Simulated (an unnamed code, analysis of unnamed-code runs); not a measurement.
**Local vibrational mode of the U centre (hydride ion on a halide site) in LiF (PBE)**

Aim: the local vibrational mode of the U centre (hydride ion on a halide site) in LiF, to be set beside the measurement. Set-up: PBE, 64-site cell, PBE lattice, 420 eV, k: the single point 1/4 1/4 1/4, anharmonic cut along the mode. The model is a cell of 64 host atoms with 1 F taken out and 1 H put in. The frequencies come from force constants among the defect atom and its neighbours, with the masses of the isotopes named.

What was measured. Threefold local mode of H-: 1024 cm⁻¹, by infrared absorption (4.2-77 K) (quoted in “Electronic Absorption and Internal and External Vibrational Data of Atomic and Molecular Ions Doped in Alkali Halide Crystals (NSRDS-NBS 52)”, 1974, S. C. Jain, A. V. R. Warrier, S. K. Agarwal, quoting earlier work (1969)). Threefold local mode of D-: 746 cm⁻¹, by infrared absorption (4.2-77 K) (quoted in “Electronic Absorption and Internal and External Vibrational Data of Atomic and Molecular Ions Doped in Alkali Halide Crystals (NSRDS-NBS 52)”, 1974, S. C. Jain, A. V. R. Warrier, S. K. Agarwal, quoting earlier work (1969)). The runs below try to reproduce this.

Calculated with the unnamed code; plane-wave PAW DFT, PBE; relaxation of all atoms of a defect supercell.

## (1) Set-up

The cell holds 64 atoms: 32 Li, 31 F and 1 H. Cell: a = 8.134 Å, b = 8.134 Å, c = 8.134 Å, α = 90.0°, β = 90.0°, γ = 90.0°. It derives from LiF (space group Fm-3m). Nearest the centre at fractional (0.250, 0.500, 0.500): H31 at 0.00 Å, Li28 at 2.03 Å, Li12 at 2.03 Å, Li19 at 2.03 Å, Li25 at 2.03 Å, Li57 at 2.03 Å, Li27 at 2.03 Å, F24 at 2.88 Å.

The host's primitive cell comes from a first run (plane-wave PAW DFT, PBE; relaxation of the host's cell and atoms): vectors of 2.876, 2.876 and 2.876 Å. That is 8.41 Å³ an atom, 2.9 % over the diffraction cell's volume. The supercell is built on it.

## (2) Relaxation, charge 0

Every later number rests on the structure around the defect, so the atoms are relaxed at the host's lattice first.

Contents of relax/input.yaml:

```yaml
relax:
  f_tol: 0.01
  max_steps: 80
  escape_saddle: false
crystal:
  lattice:
    - [8.1342575, 0.0, 0.0]
    - [0.0, 8.1342575, 0.0]
    - [0.0, 0.0, 8.1342575]
  atoms:
    - { symbol: Li, position: [0.0, 0.0, 0.0] }
    - { symbol: Li, position: [0.0, 0.25, 0.25] }
    - { symbol: Li, position: [0.25, 0.0, 0.25] }
    - { symbol: Li, position: [0.25, 0.25, 0.0] }
    - { symbol: F, position: [0.0, 0.0, 0.25] }
    - { symbol: F, position: [0.0, 0.25, 0.0] }
    - { symbol: F, position: [0.25, 0.0, 0.0] }
    - { symbol: F, position: [0.25, 0.25, 0.25] }
    - { symbol: Li, position: [0.0, 0.0, 0.5] }
    - { symbol: Li, position: [0.0, 0.25, 0.75] }
    - { symbol: Li, position: [0.25, 0.0, 0.75] }
    - { symbol: Li, position: [0.25, 0.25, 0.5] }
    - { symbol: F, position: [0.0, 0.0, 0.75] }
    - { symbol: F, position: [0.0, 0.25, 0.5] }
    - { symbol: F, position: [0.25, 0.0, 0.5] }
    - { symbol: F, position: [0.25, 0.25, 0.75] }
    - { symbol: Li, position: [0.0, 0.5, 0.0] }
    - { symbol: Li, position: [0.0, 0.75, 0.25] }
    - { symbol: Li, position: [0.25, 0.5, 0.25] }
    - { symbol: Li, position: [0.25, 0.75, 0.0] }
    - { symbol: F, position: [0.0, 0.5, 0.25] }
    - { symbol: F, position: [0.0, 0.75, 0.0] }
    - { symbol: F, position: [0.25, 0.5, 0.0] }
    - { symbol: F, position: [0.25, 0.75, 0.25] }
    - { symbol: Li, position: [0.0, 0.5, 0.5] }
    - { symbol: Li, position: [0.0, 0.75, 0.75] }
    - { symbol: Li, position: [0.25, 0.5, 0.75] }
    - { symbol: Li, position: [0.25, 0.75, 0.5] }
    - { symbol: F, position: [0.0, 0.5, 0.75] }
    - { symbol: F, position: [0.0, 0.75, 0.5] }
    - { symbol: H, position: [0.25, 0.5, 0.5] }
    - { symbol: F, position: [0.25, 0.75, 0.75] }
    - { symbol: Li, position: [0.5, 0.0, 0.0] }
    - { symbol: Li, position: [0.5, 0.25, 0.25] }
    - { symbol: Li, position: [0.75, 0.0, 0.25] }
    - { symbol: Li, position: [0.75, 0.25, 0.0] }
    - { symbol: F, position: [0.5, 0.0, 0.25] }
    - { symbol: F, position: [0.5, 0.25, 0.0] }
    - { symbol: F, position: [0.75, 0.0, 0.0] }
    - { symbol: F, position: [0.75, 0.25, 0.25] }
    - { symbol: Li, position: [0.5, 0.0, 0.5] }
    - { symbol: Li, position: [0.5, 0.25, 0.75] }
    - { symbol: Li, position: [0.75, 0.0, 0.75] }
    - { symbol: Li, position: [0.75, 0.25, 0.5] }
    - { symbol: F, position: [0.5, 0.0, 0.75] }
    - { symbol: F, position: [0.5, 0.25, 0.5] }
    - { symbol: F, position: [0.75, 0.0, 0.5] }
    - { symbol: F, position: [0.75, 0.25, 0.75] }
    - { symbol: Li, position: [0.5, 0.5, 0.0] }
    - { symbol: Li, position: [0.5, 0.75, 0.25] }
    - { symbol: Li, position: [0.75, 0.5, 0.25] }
    - { symbol: Li, position: [0.75, 0.75, 0.0] }
    - { symbol: F, position: [0.5, 0.5, 0.25] }
    - { symbol: F, position: [0.5, 0.75, 0.0] }
    - { symbol: F, position: [0.75, 0.5, 0.0] }
    - { symbol: F, position: [0.75, 0.75, 0.25] }
    - { symbol: Li, position: [0.5, 0.5, 0.5] }
    - { symbol: Li, position: [0.5, 0.75, 0.75] }
    - { symbol: Li, position: [0.75, 0.5, 0.75] }
    - { symbol: Li, position: [0.75, 0.75, 0.5] }
    - { symbol: F, position: [0.5, 0.5, 0.75] }
    - { symbol: F, position: [0.5, 0.75, 0.5] }
    - { symbol: F, position: [0.75, 0.5, 0.5] }
    - { symbol: F, position: [0.75, 0.75, 0.75] }
basis:
  ecutwfc: 420
  xc_grid: 2
hamiltonian:
  xc: pbe
kpoints:
  mp_grid: { grid: [1, 1, 1], shift: [0.25, 0.25, 0.25] }
scf:
  occupations: { method: fermi_dirac, width: 0.01 }
  max_iter: 120
output:
  forces: true
checkpoint:
  write: "../relax.run"
  compress: false
  write_wavefunctions: true
  write_every: 100000
```

On the command line:

```sh
dft run input.yaml --threads 2 --pin off --max-ram 3768MiB --backend cpu --events-out ev --progress --plain --runs-dir out
```

Numbers of over 12 decimals in the logs are rounded to 6 here.

What it wrote:

```text
[... repeated set-up lines and file paths are left out, and long positions are rounded to six places ...]
Engine: dft, x86_64-unknown-linux-gnu
Pseudopotentials: kind: paw
Pseudopotential: Li, paw, valence charge 3, recommended cutoff 420 eV (normal), Li.paw
Pseudopotential: F, paw, valence charge 7, recommended cutoff 420 eV (normal), F.paw
Pseudopotential: H, paw, valence charge 1, recommended cutoff 420 eV (normal), H.paw
Functional definition: PBE
  parameter kappa = 0.804
  parameter beta = 0.066725
  exchange = pbe_x(kappa = kappa, mu = beta*pi^2/3)
  correlation = pbe_c(beta = beta)
Crystal: 64 atoms, lattice volume = 538.212 Å³
Basis set: ecut = 420 eV, 10443 PW (Γ), exchange–correlation on 120×120×120 points (8 copies of the dense FFT grid, shifted against one another)
Bands: 221, of which v1, the nominal top of the filled ones, is band 157 counted from 1 (156 counted from 0)
Symmetry: 12 space group operations
k-points: 1
Non-local potential: Li, projectors of the file, l = 0: 3, l = 1: 2, l = 2: 1
Non-local potential: F, projectors of the file, l = 0: 2, l = 1: 2, l = 2: 1
Non-local potential: H, projectors of the file, l = 0: 2, l = 1: 1
PAW form: soft (Blöchl's): semilocal exchange-correlation on the pseudo side does not see the compensation charge
PAW one-centre angular grid: Li, 110 points (default); XC on 64 Gauss nodes
PAW one-centre angular grid: F, 110 points (default); XC on 64 Gauss nodes
PAW one-centre angular grid: H, 110 points (default); XC on 64 Gauss nodes
Initial density: superposition of atomic densities (neutral atoms: chi_scale 0, normalization atom), corrected by the library's trained network
Initial wavefunctions: pseudopotential atomic-orbital guess
Functional: x = pbe(κ = 0.804, μ = 0.219515), c = pbe(β = 0.066725)
SCF iter   1: F=—  HF=-31722.552249 eV  |F-HF|=—  |Δ(HF+E_count)|=         —  Δρ=7.27e-4  dr2=1.94e-3  ethr=1.77e-3  ⟨swp⟩=6.0  Hψ=949  notcnv=0  defer=22
preconditioner: auto → Resta (q_TF=auto, 2.494 Å⁻¹)  ε∞=2.7  [insulator: Δε(μ)=7.265 eV  Ē_g=19.672 eV  σ=0.010 eV  W_gap=1.00  n_scr=146 (ndim 8)  ℏωp=25.3 eV  f_vac=0.000  D(μ)=0.00/eV (n_scr^D=0)  ε∞_Penn≈2.7]
SCF iter   2: F=—  HF=-31722.573043 eV  |F-HF|=—  |Δ(HF+E_count)|=   2.08e-2  Δρ=3.61e-4  dr2=4.36e-4  ethr=6.16e-7  ⟨swp⟩=2.0  Hψ=356  notcnv=0  defer=56
SCF iter   3: F=—  HF=-31722.574106 eV  |F-HF|=—  |Δ(HF+E_count)|=   1.06e-3  Δρ=1.27e-4  dr2=9.30e-5  ethr=1.39e-7  ⟨swp⟩=2.0  Hψ=267  notcnv=0  defer=56
SCF iter   4: F=—  HF=-31722.574242 eV  |F-HF|=—  |Δ(HF+E_count)|=   1.36e-4  Δρ=3.01e-5  dr2=4.56e-6  ethr=2.96e-8  ⟨swp⟩=2.0  Hψ=259  notcnv=0  defer=56
iter 5 did not close the SCF: its close was put off for the readings that it lacked (scf_convergence_deferred on its scf_iter line)
SCF iter   5: F=-31722.574243 eV  HF=-31722.574244 eV  |F-HF|=7.91e-7  |Δ(HF+E_count)|=   1.26e-6  Δρ=1.88e-5  dr2=1.08e-6  ethr=1.45e-9  ⟨swp⟩=2.0  Hψ=296  notcnv=0  defer=56
SCF iter   6: F=-31722.574243 eV  HF=-31722.574243 eV  |F-HF|=3.69e-8  |Δ(HF+E_count)|=   2.55e-7  Δρ=3.77e-6  dr2=4.80e-8  ethr=3.44e-10  ⟨swp⟩=1.0  Hψ=509  notcnv=0
SCF 1 converged in 6 iterations: F = -31722.574243 eV  dr2 = 4.80e-8
  greatest PAW one-centre occupation: 1.000 electrons in one spin orbital (limit 2), on the Li atom at site 51 (counted from 0), in its partial waves of l = 0
relax step   1: F+E_penalty+E_count = -31722.57424348 eV  Δ(F+E_penalty+E_count) = +0.000e0 eV  max|allowed force component| = 3.319e-2 eV/Å  Δτ_max = 0.0000 Å  (6 SCF iters, dr2 threshold 2.50e-6 eV, accepted)
[... the SCF cycles and remarks between the steps are left out from here to the last step ...]
relax step   2: F+E_penalty+E_count = -31722.57474186 eV  Δ(F+E_penalty+E_count) = -4.984e-4 eV  max|allowed force component| = 1.518e-2 eV/Å  Δτ_max = 0.0028 Å  (5 SCF iters, accepted)
SCF iter   1: F=—  HF=-31722.554127 eV  |F-HF|=—  |Δ(HF+E_count)|=         —  Δρ=2.28e-4  dr2=1.38e-4  ethr=4.17e-7  ⟨swp⟩=4.0  Hψ=501  notcnv=0  defer=56
SCF iter   2: F=—  HF=-31722.554153 eV  |F-HF|=—  |Δ(HF+E_count)|=   2.58e-5  Δρ=1.23e-4  dr2=4.45e-5  ethr=4.41e-8  ⟨swp⟩=1.0  Hψ=255  notcnv=0  defer=56
SCF iter   3: F=—  HF=-31722.574977 eV  |F-HF|=—  |Δ(HF+E_count)|=   2.08e-2  Δρ=4.39e-5  dr2=6.06e-6  ethr=1.42e-8  ⟨swp⟩=2.0  Hψ=330  notcnv=0  defer=56
SCF iter   4: F=—  HF=-31722.574977 eV  |F-HF|=—  |Δ(HF+E_count)|=   4.56e-7  Δρ=1.31e-5  dr2=3.59e-7  ethr=1.93e-9  ⟨swp⟩=3.0  Hψ=267  notcnv=0  defer=56
SCF iter   5: F=-31722.574978 eV  HF=-31722.574977 eV  |F-HF|=2.66e-8  |Δ(HF+E_count)|=   9.54e-7  Δρ=2.51e-6  dr2=1.36e-8  ethr=3.18e-11  ⟨swp⟩=3.0  Hψ=539  notcnv=0
SCF 3 converged in 5 iterations: F = -31722.574978 eV  dr2 = 1.36e-8
relax step   3: F+E_penalty+E_count = -31722.57497752 eV  Δ(F+E_penalty+E_count) = -2.357e-4 eV  max|allowed force component| = 3.250e-3 eV/Å  Δτ_max = 0.0028 Å  (5 SCF iters, accepted)
NSCF: frozen V_eff on 1 k-points
the band table was solved once a step of the walk had ended and its energy, with any forces and stress, was formed, with the checks that follow a solve (1005 applications of the Hamiltonian). They found nothing against the state; [...]
SCF converged after 5 iterations
Free energy (F): -31722.574978 eV
Harris-Foulkes:  -31722.574977 eV  (|F-HF|=2.66e-8)
Internal energy: -31722.574978 eV  (E = F + TS)
E sigma→0 (E₀):  -31722.574978 eV
Fermi energy:    6.361951 eV
--- Per-component energies (eV) ---
  E_band       = -3826.621036
  E_kinetic    = 7172.837702
  E_local      = -20636.587493  (includes V_loc(G=0)·N_el)
  E_nonlocal   = 1218.397289
  E_hartree    = 7277.522365
  E_xc         = -2864.017397
  E_vxc        = -3673.622720  (∫ρ·V_xc dr)
  E_paw        = -6895.867310  (= ΣΔE_a)
  E_vpaw       = -2462.757257  (= ΣTr[D̂ρ^β])
  E_aug_tail   = 0.068348  (compensation charges beyond the density's cutoff)
  E_ewald      = -16994.928482
  E_smearing   = -0.000000  (= −TS)
  E_closure    = -0.000000  (closes the sum)
  Σ components = -31722.574978   (vs F -31722.574978, Δ=0.00e0)
--- Forces (eV/Å), atoms counted from 1 ---
  atom   1  Li    -0.00092051     0.00000351     0.00000351
  atom   2  Li     0.00296242     0.00296242     0.00296242
  [... 9 atoms left out ...]
  atom  12  Li    -0.00007862     0.00066948    -0.00007862
  [... 1 atom left out ...]
  atom  14  F     -0.00069323    -0.00069323    -0.00005808
  [... 4 atoms left out ...]
  atom  19  Li    -0.00007862    -0.00007862     0.00066948
  [... 4 atoms left out ...]
  atom  24  F     -0.00000000     0.00071097    -0.00071097
  atom  25  Li     0.00066948    -0.00007862    -0.00007862
  [... 1 atom left out ...]
  atom  27  Li     0.00007862     0.00007862    -0.00066948
  atom  28  Li     0.00007862    -0.00066948     0.00007862
  [... 1 atom left out ...]
  atom  30  F     -0.00071097     0.00071097    -0.00000000
  atom  31  H     -0.00000000     0.00000000     0.00000000
  [... 25 atoms left out ...]
  atom  57  Li    -0.00066948     0.00007862     0.00007862
  [... 7 atoms left out ...]
  max |Σ_I F_I| component: 6.51e-19 eV/Å
--- Band table (eV) ---
  k-point 0: bands = ["-40.3019", "-40.2873", "-40.2873", "-40.2821", [... 213 left out ...] "18.2360", "18.2360", "18.2953", "18.4136"]
--- Relaxed structure (3 steps of the walk, 3 accepted, 0 SCFs on fresh bases) ---
  F+E_penalty+E_count = -31722.57497752 eV   max|allowed force component| = 3.250e-3 eV/Å
  atoms:
    - { symbol: Li, position: [2.731244609445803e-6, 4.2185208782193884e-7, 4.218520878219395e-7] }
    - { symbol: Li, position: [0.000154, 0.250154, 0.250154] }
    [... 9 atoms left out ...]
    - { symbol: Li, position: [0.249981, 0.249314, 0.499981] }
    [... 1 atom left out ...]
    - { symbol: F, position: [8.023143835641994e-5, 0.250080, 0.499989] }
    [... 4 atoms left out ...]
    - { symbol: Li, position: [0.249981, 0.499981, 0.249314] }
    [... 4 atoms left out ...]
    - { symbol: F, position: [0.25, 0.749915, 0.250085] }
    - { symbol: Li, position: [-0.000686, 0.499981, 0.499981] }
    [... 1 atom left out ...]
    - { symbol: Li, position: [0.250019, 0.500019, 0.750686] }
    - { symbol: Li, position: [0.250019, 0.750686, 0.500019] }
    [... 1 atom left out ...]
    - { symbol: F, position: [8.507867943898068e-5, 0.749915, 0.5] }
    - { symbol: H, position: [0.25, 0.5, 0.5] }
    [... 25 atoms left out ...]
    - { symbol: Li, position: [0.500686, 0.500019, 0.500019] }
    [... 7 atoms left out ...]
```

The job ended after 11 s (2 threads of Intel Xeon Platinum 8488C (Sapphire Rapids), shared host; peak memory 1.1 GiB).

Relaxation path:

```tsv
step	energy less that of the first step (eV)	largest force component (eV/Å)
1	0.0000	0.0332
2	-0.0005	0.0152
3	-0.0007	0.0032
```

Forces are held to the 12 operations that the run works with; a distortion that breaks them can't arise in this run.

Neighbours of H31 at the end:

```tsv
atom	distance (Å)
Li12	2.039
Li19	2.039
Li25	2.039
Li28	2.039
Li27	2.039
Li57	2.039
F24	2.875
F46	2.875
F53	2.875
F16	2.875
F30	2.875
F29	2.875
F61	2.875
F8	2.875
F32	2.875
F62	2.875
```

Numbers from this step:

| Property | Result |
| --- | --- |
| free energy | -31722.5750 eV |

## (3) Local vibrational modes

A local mode lives on the defect and the atoms next to it, so only the sites listed in the input are displaced, which costs far fewer SCF runs than the whole cell would.

This step: plane-wave PAW DFT, PBE; finite-displacement force constants among the atoms nearest to a defect, the others at rest.

Contents of modes/input.yaml:

```yaml
crystal:
  lattice:
    - [8.1342575, 0.0, 0.0]
    - [0.0, 8.1342575, 0.0]
    - [0.0, 0.0, 8.1342575]
  atoms:
    - { symbol: Li, position: [2.731e-06, 4.22e-07, 4.22e-07] }
    - { symbol: Li, position: [0.000153592, 0.250153592, 0.250153592] }
[... 9 atom lines left out ...]
    - { symbol: Li, position: [0.249981186, 0.249313769, 0.499981186] }
[... 3 atom lines left out ...]
    - { symbol: F, position: [0.25, 0.250085079, 0.749914921] }
[... 2 atom lines left out ...]
    - { symbol: Li, position: [0.249981186, 0.499981186, 0.249313769] }
[... 4 atom lines left out ...]
    - { symbol: F, position: [0.25, 0.749914921, 0.250085079] }
    - { symbol: Li, position: [-0.000686231, 0.499981186, 0.499981186] }
[... 1 atom line left out ...]
    - { symbol: Li, position: [0.250018814, 0.500018814, 0.750686231] }
    - { symbol: Li, position: [0.250018814, 0.750686231, 0.500018814] }
[... 1 atom line left out ...]
    - { symbol: F, position: [8.5079e-05, 0.749914921, 0.5] }
    - { symbol: H, position: [0.25, 0.5, 0.5] }
[... 14 atom lines left out ...]
    - { symbol: F, position: [0.499914921, 0.250085079, 0.5] }
[... 6 atom lines left out ...]
    - { symbol: F, position: [0.499914921, 0.5, 0.250085079] }
[... 3 atom lines left out ...]
    - { symbol: Li, position: [0.500686231, 0.500018814, 0.500018814] }
[... 6 atom lines left out ...]
    - { symbol: F, position: [0.749995832, 0.74996131, 0.74996131] }
basis:
  ecutwfc: 420
  xc_grid: 2
hamiltonian:
  xc: pbe
kpoints:
  mp_grid: { grid: [1, 1, 1], shift: [0.25, 0.25, 0.25] }
scf:
  occupations: { method: fermi_dirac, width: 0.01 }
  max_iter: 120
output: {}
checkpoint:
  read: "../relax.run"
phonons:
  supercell: [1, 1, 1]
  displaced_sites: [11, 18, 24, 26, 27, 30, 56]
```

What it wrote:

```text
[...]
Crystal: 64 atoms, lattice volume = 538.212 Å³
Basis set: ecut = 420 eV, 10443 PW (Γ), exchange–correlation on 120×120×120 points (8 copies of the dense FFT grid, shifted against one another)
Bands: 221, of which v1, the nominal top of the filled ones, is band 157 counted from 1 (156 counted from 0)
Symmetry: 12 space group operations
k-points: 1
[...]
iter 1 solved again at ethr=4.29e-12 eV; its pass at ethr=3.10e-3 eV (dr2=1.35e-8 eV) is discarded
[...]
SCF iter   4: F=-31722.574978 eV  HF=-31722.574978 eV  |F-HF|=3.27e-11  |Δ(HF+E_count)|=  8.55e-10  Δρ=8.71e-8  dr2=3.38e-11  ethr=1.00e-12  ⟨swp⟩=2.0  Hψ=635  notcnv=0
SCF 1 converged in 4 iterations: F = -31722.574978 eV  dr2 = 3.38e-11
[...]
Symmetry: 2 space group operations
[...]
SCF 2 converged in 8 iterations: F = -31722.574968 eV  dr2 = 1.82e-12
[...]
force constants formed among 7 of 64 sites (Li 11, Li 18, Li 24, Li 26, Li 27, H 30, Li 56); the other 57 at rest. The modes move the named sites alone.
  the frequencies, the zero-point energy and the sums are of the block with the acoustic sum rule laid on its rows. Row sums over every site: 5.6e-3 eV/Å² at the most
  transpose residual: 2.9e-5 eV/Å²
  largest component of a force at the reference: 6.9e-4 eV/Å on a named site, 3.2e-3 eV/Å on a site at rest
  frequencies among the named sites at Γ of the cell (cm⁻¹): 294.24 294.24 294.37 301.01 301.01 301.07 339.19 339.19 345.17 345.17 345.21 379.66 379.67 379.67 417.57 417.62 417.62 477.44 934.76 934.76 936.97
  unstable modes among the named sites: 0
  frequencies as built, with no sum rule (cm⁻¹): 294.61 294.61 294.74 301.21 301.21 301.27 339.34 339.34 345.49 345.49 345.53 379.92 379.92 379.92 417.84 417.89 417.89 477.55 934.70 934.70 936.92
  zero-point energy: 0.568816 eV/cell   skipped modes (ω ≤ 0): 0
  not written: the harmonic force-constant file, the file of eigenvectors (these modes' are written with the force constants), the density of states and the dispersion, which are of every site
[key lines of the parts left out:]
SCF converged after 4 iterations
Free energy (F): -31722.574978 eV
Fermi energy:    6.361954 eV
```

Wall time 31 s (2 threads); peak memory 1.1 GiB.

The column dr2 measures how far the density is from self-consistency, as an energy; F and HF (Harris–Foulkes) agree once it is small.

Numbers from this step:

- free energy: -31722.5750 eV

(Part 1 of 2 ends here.)

[Logs are printed without paths, hosts, clocks, repeated set-up lines and the standing remarks that a program may print on its own settings, such as how far it seeks lower states.]

[Hosts, paths, dates, database ids (printed as entryN), source tags and the programs' standing remarks are cut or masked in the printed files.]

[For some hosts the program warned that the k-mesh of the response run may be too coarse for force constants and the static dielectric constant; such warnings are not shown here.]
